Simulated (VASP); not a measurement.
A run of VASP 6.6.1:

INCAR

```
PREC = Accurate
ENCUT = 600
EDIFF = 1E-6
ISMEAR = -1
SIGMA = 0.02
LREAL = False
LASPH = True
NELM = 100
ALGO = Fast
ISIF = 3
LWAVE = False
LCHARG = False
GGA = PE
IBRION = 2
NSW = 80
EDIFFG = -0.005
```

KPOINTS

```
regular mesh
0
Gamma
  6 6 4
```

The input POSCAR:

```
AgI
1.0
    4.8009038497      0.0000000000      0.0000000000
   -2.4004519249      4.1577046950      0.0000000000
    0.0000000000      0.0000000000      6.0008109000
Ag I
2 2
Direct
    0.3333333333      0.6666666667      0.2500000000
    0.6666666667      0.3333333333      0.7500000000
    0.6666666667      0.3333333333      0.2500000000
    0.3333333333      0.6666666667      0.7500000000
```

Potentials or basis: VASP PAW PBE potentials, release 64 (Ag, I).

Launch:

```bash
$ cat potpaw_PBE.64/Ag/POTCAR potpaw_PBE.64/I/POTCAR > POTCAR
$ mpirun -np 1 vasp_std > vasp.out
```

Hardware: 1 thread of Intel(R) Xeon(R) 6975P-C (Granite Rapids), with other jobs on the host.

Problem. How long does it take, and how much memory?

Solution. Wall time 4.8 min on 1 thread of Intel(R) Xeon(R) 6975P-C (Granite Rapids), on a shared host, peak memory 0.32 GiB. Counts: scf iterations 133, k points 21, ion steps 16.
